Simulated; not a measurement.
Crystal: MnSi.

```
CELL_PARAMETERS angstrom
0.00000 2.52722 2.52722
2.52722 0.00000 2.52722
2.52722 2.52722 0.00000
ATOMIC_POSITIONS crystal
Mn 0.00000 0.00000 0.00000
Si 0.25000 0.25000 0.25000
```

The cell was built by a generator and needn't be a form met in nature.

- Program: an electronic-structure code
- Task: relaxation of cell and atoms
- Functional: B3LYP
- Potentials or basis: built-in PAW
- Cutoff: 420 eV (not typed: the program's choice for these potentials)
- k mesh: 5 × 5 × 5
- Occupations: fermi-dirac, width 0.05 eV
- Spin: collinear spin, ferromagnetic start
- Starting moments: [4.0, 0.0] μB

At the start: volume 16.14 Å³/atom.

How do energy, volume and symmetry change on relaxing?

It ends after 9 steps and the volume is 23.45 Å³/atom (+45.3 %); space group F-43m (No. 216, to 0.05 Å); moment 3.00 μB per cell.

The path:
```tsv
step	energy change (eV)	largest force (eV/Å)	volume (Å³)
1	0.0000	0.0000	32.28
2	-0.6619	0.0000	36.61
3	-1.0280	0.0000	41.99
4	-1.0877	0.0000	45.07
5	-1.0894	0.0000	45.81
6	-1.1190	0.0000	45.81
7	-1.1222	0.0000	46.65
8	-1.1223	0.0000	46.90
9	-1.1226	0.0000	46.90
```

Final structure:
```yaml
crystal:
  lattice:
    - [0.00000, 2.86233, 2.86233]
    - [2.86233, 0.00000, 2.86233]
    - [2.86233, 2.86233, 0.00000]
  atoms:
    - { symbol: Mn, position: [0.00000, 0.00000, 0.00000] }
    - { symbol: Si, position: [0.25000, 0.25000, 0.25000] }
```

Caveat: the k mesh is coarse (spacing up to 0.43 Å⁻¹), so the values aren't converged, least of all with exact exchange; the magnetic or orbital state may not be the lowest; the volume moved by over 15 %; the plane-wave basis is chosen anew once the cell has moved, so the energies of steps on either side of that aren't comparable; the PAW data sets come from PBE, with cores solved anew for the run's functional, which leaves a small shift of forces and pressure.

Timing: the B3LYP cell relaxation behind this (2 atoms in its input) took 2.2 min on one NVIDIA H100 GPU, with 2 threads of AMD EPYC 7R13 (Zen 3). The host was shared with other jobs. The program was a development build.
